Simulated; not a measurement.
## MnN (zincblende structure, lowered slightly to I-4m2 when read at 0.01 Å)

Level of theory: DFT, PBE, scalar-relativistic, collinear spin; plane waves to 420 eV with PAW datasets, Γ-centred 12×12×6 mesh, 0.05 eV Gaussian smearing; PAW files: the program's generated set soft_2.

```
CELL_PARAMETERS angstrom
0.00000 2.14468 2.14468
4.31287 2.14468 2.14468
4.31287 4.28935 0.00000
ATOMIC_POSITIONS crystal
Mn 0.00000 0.00000 0.00000
N 0.25000 0.25000 0.00000
Mn 0.00000 0.00000 0.50000
N 0.25000 0.25000 0.50000
```

The cell came from substitution into a structure type; whether the compound takes it is for experiment to say.

Magnetic state: antiferromagnetic, site spin moments Mn 1.36, -1.36 μB.

The cell above was scaled in volume, and shape and atoms were relaxed at each volume within its symmetry. Energies are counted from the cell above.

At this volume the pressure is -0.08 GPa.

| V (Å³/atom) | ΔE (meV/atom) | P (GPa) | largest moment (μB) |
| --- | --- | --- | --- |
| 9.37 | 18.4 | 10.6 | 0.84 |
| 9.52 | 9.5 | 8.0 | 1.07 |
| 9.72 | 2.2 | 3.8 | 1.22 |
| 9.92 | 0.0 | -0.1 | 1.36 |
| 10.12 | 2.1 | -3.3 | 1.50 |
| 10.32 | ? | ? | ? |
| 10.61 | 22.7 | -9.6 | 1.82 |
| 10.91 | 43.4 | -12.6 | 1.99 |

(1) Fill in the withheld row.

(2) What do the points give for the equilibrium volume, the bulk modulus and its pressure derivative (third-order Birch–Murnaghan)?

Answers:

(1) ΔE (meV/atom): 8.0, P (GPa): -6.1, largest moment (μB): 1.63.

(2) V0 = 9.92 Å³/atom, B0 = 173 GPa, B0′ isn't fixed: the energies give 5.7, and a fit of the pressures differs by over 0.35.

B0·V0 = 173.3 GPa × 9.92 Å³ = 10.73 eV/atom sets the scale: near the minimum ΔE ≈ ½ B0 V0 x², with x = V/V0 − 1, and a pressure of 1.7 GPa squeezes the volume by about 1 %. At the ends of the curve: x = −5.5 % predicts 16.2 meV/atom and the run gives 18.4; x = +10.0 % predicts 53.7 meV/atom and the run gives 43.4. The curve is steeper than the parabola on the compressed side and flatter on the expanded side: the bulk modulus rises with pressure.

The site moments grow with the volume, as the open shell mixes less with its neighbours.

The moments change along the equation of state, so B0 holds a magnetic softening and is less sure. The run wasn't fully tested for a lower electronic state. Site moments are of spin, integrated over atomic spheres. The run is a metal.

Run times: 8 of the runs behind this (inputs of 4 atoms) took 27 to 71 s of wall time each (median 47 s), on 2 threads of Arm Neoverse V2. Launch command: `dft run input.yaml --threads 2 --pin off --max-ram 2662MiB --backend cpu --events-out ev --progress --plain --runs-dir out`. The hosts were shared, so the times are rough. The program was a development build.
